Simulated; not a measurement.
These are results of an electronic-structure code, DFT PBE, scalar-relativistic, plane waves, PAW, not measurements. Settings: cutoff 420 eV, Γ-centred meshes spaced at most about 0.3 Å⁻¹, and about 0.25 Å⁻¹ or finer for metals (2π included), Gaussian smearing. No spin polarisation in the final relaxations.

Temperature and zero-point effects are left out.

Two forms of GaB3As4 were relaxed alike.

1.

```
Ga B As
1.0
     3.53405    0.00000    0.00000
     0.00000    3.53405    0.00000
     0.00000    0.00000   10.27300
Ga B As
1 3 4
Direct
  0.00000 0.00000 0.50000
  0.00000 0.00000 0.00000
  0.50000 0.50000 0.23022
  0.50000 0.50000 0.76978
  0.50000 0.00000 0.34359
  0.00000 0.50000 0.65641
  0.50000 0.00000 0.88505
  0.00000 0.50000 0.11495
```

2.

```
Ga B As
1.0
     3.52771    0.00000    0.00000
    -1.76386    3.05509    0.00000
     0.00000    0.00000   11.90316
Ga B As
1 3 4
Cartesian
  1.7639 1.0184 3.0260
  0.0000 2.0367 6.1506
  0.0000 2.0367 11.7180
  1.7639 1.0184 8.9386
  0.0000 2.0367 1.8991
  0.0000 2.0367 8.2602
  1.7639 1.0184 5.4796
  1.7639 1.0184 11.0441
```

Question: Which is lower in energy, and by how much?

Answer: Cell 1 is lower, by 46 meV/atom. Cell 1 has Ga and B ordered on zinc blende sites, space group P-4m2 (No. 115), 16.0 Å³/atom and a gap of 0.49 eV on its mesh; cell 2 has Ga and B ordered on wurtzite sites, space group P3m1 (No. 156), 16.0 Å³/atom and no gap. Counting As atoms around B and Ga (those within 1.25 times the shortest such distance or 1.15 times the sum of covalent radii), cell 1 and cell 2 both have Ga 4, B 4. Both come from invented guesses.

Kohn–Sham gaps at this level usually fall short of measured ones. The zero gap of P3m1 may come from the functional, which often closes small gaps, or the cell may be a true semimetal. With atoms moved at random, P-4m2 came back. Other cells relaxed within their symmetry can be saddle points.

Run times: of two of the runs behind this (PBE cell relaxation; inputs of 8 atoms), the shorter took 37 s of wall time and the longer 50 s, on one thread of AMD EPYC 9R45 (Zen 5). Launch command: `dft run input.yaml --threads 1 --pin off --max-ram 2560MiB --backend cpu --events-out ev --progress --plain --runs-dir out`. The hosts were shared, and the program was a development build.
